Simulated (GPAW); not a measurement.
# AlCu (F-43m) in GPAW: further runs

The runs below take AlCu through optical spectrum, with PBE.

Everything below comes from runs of GPAW 26.7.0. Logs are shortened: lines on timing, memory, paths and dates and some standing lists are left out, and cuts for length are marked. The log counts tension as positive stress, the text compression.

## (1) Starting point

It takes space group F-43m (No. 216, cubic). Conventional cell: a = 4.421 Å, b = 4.421 Å, c = 4.421 Å, α = 90.00°, β = 90.00°, γ = 90.00°. Al (site symmetry -43m) is surrounded by 4 Cu at 1.91 Å. Cu (site symmetry -43m) is surrounded by 4 Al at 1.91 Å.

The cell was built by a generator and needn't be a form met in nature.

## (2) Optical spectrum, PBE

run.py reads:

```python
from ase import Atoms
from ase.dft.bandgap import bandgap
from ase.io import write
from gpaw import GPAW, PW
from gpaw.response.df import DielectricFunction

atoms = Atoms(['Al', 'Cu'],
              cell=[[0.0, 2.2106978781, 2.2106978781],
                    [2.2106978781, 0.0, 2.2106978781],
                    [2.2106978781, 2.2106978781, 0.0]],
              scaled_positions=[[0.75, 0.75, 0.75],
                                [0.0, 0.0, 0.0]],
              pbc=True)

calc = GPAW(mode=PW(500),
            xc='PBE',
            kpts={'size': (8, 8, 8), 'gamma': True},
            occupations={'name': 'fermi-dirac', 'width': 0.05},
            nbands=17,
            convergence={'density': 1e-06},
            maxiter=150,
            txt='gpaw.txt')
atoms.calc = calc
energy = atoms.get_potential_energy()
calc.write('gs.gpw')
write('result.traj', atoms)
print(f'Energy: {energy:.6f} eV')
print('Fermi level:', round(calc.get_fermi_level(), 4), 'eV')
print(f'Gap: {bandgap(calc)[0]:.4f} eV, direct: {bandgap(calc, direct=True)[0]:.4f} eV')

dense = calc.fixed_density(kpts={'size': (26, 26, 26), 'gamma': True},
                           nbands=33, convergence={'bands': 27, 'eigenstates': 1e-7},
                           update_fermi_level=True, txt='dense.txt')
dense.write('dense.gpw', mode='all')

df = DielectricFunction('dense.gpw', frequencies={'type': 'nonlinear', 'domega0': 0.05, 'omega2': 10},
                        eta=0.1, ecut=50, nbands=27, rate='eta', txt='df.txt')
for direction in ['x']:
    df.get_dielectric_function(xc='RPA', direction=direction, filename=f'df_{direction}.csv')
```

Potentials or basis: GPAW PAW data sets (gpaw-data 1.2.1), pw.

Started as:

```bash
> OMP_NUM_THREADS=1 python run.py
```

gpaw.txt:

```text
__  _  _
 | _ |_)|_||  |
 |__||  | ||/\| - 26.7.0

Input parameters:
  mode=PW(ecut=500.0),
  convergence={'density': 1e-06},
  kpts=MonkhorstPack(size=(8, 8, 8), gamma=True),
  maxiter=150,
  nbands=17,
  occupations=Occupations(name='fermi-dirac', width=0.05),
  xc=XC(name='PBE')

Diagonalizing LCAO Hamiltonian
Converting LCAO to pw mode

                 Al

       Cu

Atoms  # Å, Bohr magnetons
|   | symbol |        x |        y |        z |    initial magnetic moments |
|---|--------|----------|----------|----------|-----------------------------|
| 0 |     Al | 3.316047 | 3.316047 | 3.316047 | ( 0.0000,  0.0000,  0.0000) |
| 1 |     Cu | 0.000000 | 0.000000 | 0.000000 | ( 0.0000,  0.0000,  0.0000) |

Unit cell  # Å
| periodic |        x |        y |        z |  lengths |    angles |
|----------|----------|----------|----------|----------|-----------|
|      yes | 0.000000 | 2.210698 | 2.210698 | 3.126399 | 60.000000 |
|      yes | 2.210698 | 0.000000 | 2.210698 | 3.126399 | 60.000000 |
|      yes | 2.210698 | 2.210698 | 0.000000 | 3.126399 | 60.000000 |

Number of symmetries: 24
Symmetry operations  # r_c * U_cc + t_c -> r_c
|    | kind |            matrix            |
|----|------|------------------------------|
|  0 |  E   |  1, 0, 0,  0, 1, 0,  0, 0, 1 |
|  1 |  σ   |  1, 0, 0,  0, 0, 1,  0, 1, 0 |
|  2 |  σ   |  1, 0,-1,  0, 1,-1,  0, 0,-1 |
|  3 |  C3  |  1, 0,-1,  0, 0,-1,  0, 1,-1 |
|  4 |  C3  |  1,-1, 0,  0,-1, 1,  0,-1, 0 |
|  5 |  σ   |  1,-1, 0,  0,-1, 0,  0,-1, 1 |
|  6 |  σ   |  0, 1, 0,  1, 0, 0,  0, 0, 1 |
|  7 |  C3  |  0, 1, 0,  0, 0, 1,  1, 0, 0 |
|  8 |  C2  |  0, 1,-1,  1, 0,-1,  0, 0,-1 |
|  9 |  S4  |  0, 1,-1,  0, 0,-1,  1, 0,-1 |
| 10 |  C3  |  0, 0, 1,  1, 0, 0,  0, 1, 0 |
| 11 |  σ   |  0, 0, 1,  0, 1, 0,  1, 0, 0 |
| 12 |  S4  |  0, 0,-1,  1, 0,-1,  0, 1,-1 |
| 13 |  C3  |  0, 0,-1,  0, 1,-1,  1, 0,-1 |
| 14 |  S4  |  0,-1, 1,  1,-1, 0,  0,-1, 0 |
| 15 |  C2  |  0,-1, 1,  0,-1, 0,  1,-1, 0 |
| 16 |  C3  |  0,-1, 0,  1,-1, 0,  0,-1, 1 |
| 17 |  S4  |  0,-1, 0,  0,-1, 1,  1,-1, 0 |
| 18 |  S4  | -1, 1, 0, -1, 0, 1, -1, 0, 0 |
| 19 |  C3  | -1, 1, 0, -1, 0, 0, -1, 0, 1 |
| 20 |  C3  | -1, 0, 1, -1, 1, 0, -1, 0, 0 |
| 21 |  S4  | -1, 0, 1, -1, 0, 0, -1, 1, 0 |
| 22 |  σ   | -1, 0, 0, -1, 1, 0, -1, 0, 1 |
| 23 |  C2  | -1, 0, 0, -1, 0, 1, -1, 1, 0 |

BZ-sampling:
  Number of BZ points: 512
  Number of IBZ points: 29

  Monkhorst-Pack size: [8, 8, 8]
  Monkhorst-Pack shift: [0.0625, 0.0625, 0.0625]

K-points  # in reciprocal-cell coordinates
|     |                                coordinates |     weight |
|-----|--------------------------------------------|------------|
|   0 | (  0.00000000,   0.00000000,   0.00000000) | 0.00195312 |
|   1 | (  0.12500000,   0.12500000,   0.00000000) | 0.01171875 |
|   2 | (  0.12500000,   0.12500000,   0.12500000) | 0.01562500 |
|   3 | (  0.25000000,   0.12500000,   0.12500000) | 0.02343750 |
|   4 | (  0.25000000,   0.25000000,   0.00000000) | 0.01171875 |
|   5 | (  0.25000000,   0.25000000,   0.12500000) | 0.04687500 |
|   6 | (  0.25000000,   0.25000000,   0.25000000) | 0.01562500 |
|   7 | (  0.37500000,   0.25000000,  -0.37500000) | 0.04687500 |
|   8 | (  0.37500000,   0.25000000,   0.12500000) | 0.04687500 |
|   9 | (  0.37500000,   0.25000000,   0.25000000) | 0.04687500 |
| ... |                                            |            |
|  28 | (  0.50000000,   0.50000000,   0.50000000) | 0.00781250 |

Plane wave coefficients: 568
Cutoff: 500.0 eV

Spin-components: 1 (collinear spins)
Bands:           17
Projectors:      11
Spin-degeneracy: 2
Datatype:        complex128

Parallelization:
  kpt:    1
  domain: 1
  band:   1

Density:
  Valence electrons: 14.0
  Components: 1
  Grid points: [18 18 18]
  Charge: 0.0  # |e|

Potential:
  Grid points: [18 18 18]

species:
  Al:
    name:    Aluminium
    Z:       13.0
    valence: 3
    core:    10
    charge:  0.0  # [|e|]
    compensation charges:
      type: gauss
      rc: 0.34  # [Å]
      lmax: 2
    cutoffs:
      filter: 1.91  # [Å]
      core: 2.36  # [Å]
    projectors
    | kind |    occ | energy [eV] | rcut [Å] |
    |------|--------|-------------|----------|
    |   3s |  2.000 |      -7.753 |    1.085 |
    |   3p |  1.000 |      -2.712 |    1.085 |
    |    s |        |      19.459 |    1.085 |
    |    p |        |      24.499 |    1.085 |
    |    d |        |       0.000 |    1.085 |

    Using partial waves for Al as LCAO basis

  Cu:
    name:    Copper
    Z:       29.0
    valence: 11
    core:    18
    charge:  0.0  # [|e|]
    compensation charges:
      type: gauss
      rc: 0.33  # [Å]
      lmax: 2
    cutoffs:
      filter: 2.06  # [Å]
      core: 2.43  # [Å]
    projectors
    | kind |    occ | energy [eV] | rcut [Å] |
    |------|--------|-------------|----------|
    |   4s |  1.000 |      -4.609 |    1.164 |
    |   4p |  0.000 |      -0.698 |    1.164 |
    |   3d | 10.000 |      -5.039 |    1.058 |
    |    s |        |      22.603 |    1.164 |
    |    p |        |      26.513 |    1.164 |
    |    d |        |      22.172 |    1.058 |

    Using partial waves for Cu as LCAO basis

Reference energy: -51624.875106  # eV

eigensolver:
  PPCG
  Converge bands: occupied
  niter=2

density mixing:
  MSR1-Mixer
  Pratt-step length: 0.05
  Maximum mixing coefficient: 0.75
  Old densities: 10
  SVD Regularization: 0.005
  Good broyden scale: 1.0
  Trust region scale: 1.0
  Backstep threshold: 4.0
  History deletion threshold: 6.0
  Fourier metric: weight=20.0, sigma=0.015

occupation numbers:
  Fermi-Dirac:
    width: 0.0500  # eV

poisson solver:
  ecut: 4000.0  # eV

xc functional:
  name: PBE with 2 nearest neighbor stencil

convergence criteria:
- Maximum integral of absolute [dens]ity change: 1e-06 electrons / valence electron
- Maximum [total energy] change in last 3 cyles: 0.0005 eV / valence electron
- Maximum integral of absolute [eigenst]ate change: 4e-08 eV^2 / valence electron
maximum number of iterations: 150

SCF iterations
|iter     | |      energy | eigst |  dens |
|---------|-|-------------|-------|-------|
|iter:   1| |   -2.499895 | +0.38 |       |
|iter:   2| |   -1.800464 | -2.14 | -0.86 |
|iter:   3| |   -0.907578 | -1.65 | -0.99 |
|iter:   4| |   -0.845973 | -2.66 | -1.51 |
|iter:   5| |   -0.820309 | -2.17 | -1.72 |
|iter:   6| |   -0.820824 | -4.44 | -2.76 |
|iter:   7| |   -0.820840c| -4.71 | -2.99 |
|iter:   8| |   -0.820834c| -6.54 | -3.51 |
|iter:   9| |   -0.820833c| -7.07 | -3.81 |
|iter:  10| |   -0.820833c| -8.78c| -4.60 |
|iter:  11| |   -0.820833c| -7.69c| -4.99 |
|iter:  12| |   -0.820833c| -9.27c| -5.85 |
|iter:  13| |   -0.820833c| -9.89c| -6.95c|

Converged in 13 steps
Energy contributions relative to reference atoms: (reference = -51624.875106)

Energy contributions:
  Kinetic:          61.001324
  Coulomb:         -46.120823
  Zero:              0.084006
  External:          0.000000
  Xc:              -15.779984
  Entropy:          -0.010710
  Spinorbit:         0.000000
  ----------------------------
  Free energy:      -0.826188
  Extrapolated:     -0.820833

dipole moment: (-6.889382, -6.889382, -6.889382)  # |e|*Ang

Fermi level: 11.017
Eigenvalues  # (at kpt = [0.000, 0.000, 0.000])
| band index |      eig [eV] | occ [0-2] |
|------------|---------------|-----------|
|          0 |        -1.491 |     2.000 |
|          1 |         4.438 |     2.000 |
|          2 |         4.438 |     2.000 |
|          3 |         4.438 |     2.000 |
|          4 |         5.037 |     2.000 |
|          5 |         5.037 |     2.000 |
|          6 |        18.758 |     0.000 |
|          7 |        18.758 |     0.000 |
|          8 |        18.758 |     0.000 |
|          9 |        21.769 |     0.000 |
|         10 |        21.769 |     0.000 |
|         11 |        21.769 |     0.000 |
|         12 |        26.302 |     0.000 |
|         13 |        26.849 |     0.000 |
|        ... |               |           |
|         16 |        28.934 |     0.000 |

No gap
No difference between direct/indirect transitions
# Writing to gs.gpw (mode='')
```

It took 4.2 min on 1 thread of Arm Neoverse V1, shared host; peak memory 0.51 GiB.

Results:

```
Free energy            : -0.8262 eV
Band gap on the k mesh : none (metal or under the smearing width)
```

Dielectric function (mean over the directions given):
| energy (eV) | real part | imaginary part |
| --- | --- | --- |
| 1.04 | -126.96 | 73.00 |
| 1.54 | -86.08 | 36.82 |
| 2.18 | -43.86 | 15.54 |
| 2.79 | -27.05 | 6.16 |
| 3.43 | -17.61 | 3.26 |
| 4.03 | -11.94 | 2.30 |
| 4.65 | -8.32 | 1.27 |
| 5.31 | -5.67 | 1.03 |
| 5.91 | -3.69 | 1.63 |
| 6.55 | -2.83 | 1.91 |
| 7.12 | -2.62 | 2.24 |
| 7.81 | -2.45 | 1.87 |
| 8.43 | -2.08 | 1.66 |
| 9.08 | -1.89 | 1.28 |
| 9.66 | -1.46 | 1.15 |
| 10.26 | -1.48 | 1.01 |
| 10.88 | -1.16 | 0.73 |
| 11.52 | -0.86 | 0.74 |
| 12.19 | -0.66 | 0.51 |
| 12.77 | -0.33 | 0.48 |
| 13.48 | -0.10 | 0.64 |
| 14.10 | -0.08 | 0.67 |
| 14.73 | -0.01 | 0.71 |
| 15.39 | -0.13 | 0.76 |
| 16.08 | -0.09 | 0.52 |
| 16.78 | 0.10 | 0.45 |
| 17.51 | 0.12 | 0.49 |
| 18.27 | 0.23 | 0.45 |
| 19.06 | 0.27 | 0.48 |
| 19.87 | 0.30 | 0.44 |

Caveat: the intraband term hangs on this k mesh; the long-wavelength limit can be off by several per cent where d states take part; independent-particle spectra lack excitons.

## (3) Optical spectrum, PBE

This run uses another cell than the first one, of 11.03 Å³/atom, 1.021 times its volume.

Changes to run.py since step 2:

```diff
@@ -7,5 +7,5 @@
 atoms = Atoms(['Al', 'Cu'],
-              cell=[[0.0, 2.2106978781, 2.2106978781],
-                    [2.2106978781, 0.0, 2.2106978781],
-                    [2.2106978781, 2.2106978781, 0.0]],
+              cell=[[0.0, 2.226266686, 2.226266686],
+                    [2.226266686, 0.0, 2.226266686],
+                    [2.226266686, 2.226266686, 0.0]],
               scaled_positions=[[0.75, 0.75, 0.75],
```

Potentials or basis: GPAW PAW data sets (gpaw-data 1.2.1), pw.

Started as:

```bash
> OMP_NUM_THREADS=1 python run.py
```

gpaw.txt:

```text
__  _  _
 | _ |_)|_||  |
 |__||  | ||/\| - 26.7.0

Input parameters:
  mode=PW(ecut=500.0),
  convergence={'density': 1e-06},
  kpts=MonkhorstPack(size=(8, 8, 8), gamma=True),
  maxiter=150,
  nbands=17,
  occupations=Occupations(name='fermi-dirac', width=0.05),
  xc=XC(name='PBE')

Diagonalizing LCAO Hamiltonian
Converting LCAO to pw mode

                  Al

       Cu

Atoms  # Å, Bohr magnetons
|   | symbol |        x |        y |        z |    initial magnetic moments |
|---|--------|----------|----------|----------|-----------------------------|
| 0 |     Al | 3.339400 | 3.339400 | 3.339400 | ( 0.0000,  0.0000,  0.0000) |
| 1 |     Cu | 0.000000 | 0.000000 | 0.000000 | ( 0.0000,  0.0000,  0.0000) |

Unit cell  # Å
| periodic |        x |        y |        z |  lengths |    angles |
|----------|----------|----------|----------|----------|-----------|
|      yes | 0.000000 | 2.226267 | 2.226267 | 3.148417 | 60.000000 |
[... 173 lines left out ...]
|iter:   8| |   -1.224802c| -6.60 | -3.52 |
|iter:   9| |   -1.224801c| -7.07 | -3.82 |
|iter:  10| |   -1.224801c| -8.78c| -4.59 |
|iter:  11| |   -1.224801c| -7.65c| -4.97 |
|iter:  12| |   -1.224801c| -9.25c| -5.84 |
|iter:  13| |   -1.224801c| -9.87c| -6.94c|

Converged in 13 steps
Energy contributions relative to reference atoms: (reference = -51624.875106)

Energy contributions:
  Kinetic:          57.000549
  Coulomb:         -43.074822
  Zero:              0.084237
  External:          0.000000
  Xc:              -15.229120
  Entropy:          -0.011291
  Spinorbit:         0.000000
  ----------------------------
  Free energy:      -1.230446
  Extrapolated:     -1.224801

dipole moment: (-6.952405, -6.952405, -6.952405)  # |e|*Ang

Fermi level: 10.705
Eigenvalues  # (at kpt = [0.000, 0.000, 0.000])
| band index |      eig [eV] | occ [0-2] |
|------------|---------------|-----------|
|          0 |        -1.627 |     2.000 |
|          1 |         4.250 |     2.000 |
|          2 |         4.250 |     2.000 |
|          3 |         4.250 |     2.000 |
|          4 |         4.844 |     2.000 |
|          5 |         4.844 |     2.000 |
|          6 |        18.378 |     0.000 |
|          7 |        18.378 |     0.000 |
|          8 |        18.378 |     0.000 |
|          9 |        21.262 |     0.000 |
|         10 |        21.262 |     0.000 |
|         11 |        21.262 |     0.000 |
|         12 |        25.824 |     0.000 |
|         13 |        26.384 |     0.000 |
|        ... |               |           |
|         16 |        28.436 |     0.000 |

No gap
No difference between direct/indirect transitions
# Writing to gs.gpw (mode='')
```

Run time: 4.1 min. Hardware: 1 thread of Arm Neoverse V1, shared host; peak memory 0.52 GiB.

Results:

```yaml
Free_energy: -1.2304 eV
Band_gap_on_the_k_mesh: none (metal or under the smearing width)
```

Dielectric function (mean over the directions given):
```
energy (eV)  real part  imaginary part
       1.04    -122.14           71.45
       1.54     -83.69           35.59
       2.18     -43.65           15.34
       2.79     -26.37            6.14
       3.43     -17.18            3.23
       4.03     -11.78            2.33
       4.65      -8.04            1.28
       5.31      -5.40            1.08
       5.91      -3.69            1.74
       6.55      -2.84            2.02
       7.12      -2.80            2.19
       7.81      -2.49            1.80
       8.43      -2.16            1.63
       9.08      -1.85            1.20
       9.66      -1.46            1.18
      10.26      -1.42            0.88
      10.88      -1.04            0.66
      11.52      -0.84            0.66
      12.19      -0.56            0.46
      12.77      -0.27            0.51
      13.48      -0.11            0.67
      14.10      -0.07            0.67
      14.73      -0.03            0.77
      15.39      -0.19            0.67
      16.08      -0.05            0.47
      16.78       0.14            0.48
      17.51       0.14            0.46
      18.27       0.24            0.46
      19.06       0.23            0.47
      19.87       0.30            0.39
```

Caveat: the intraband term hangs on this k mesh; the long-wavelength limit can be off by several per cent where d states take part; independent-particle spectra lack excitons.

(Part 1 of 2 ends here.)
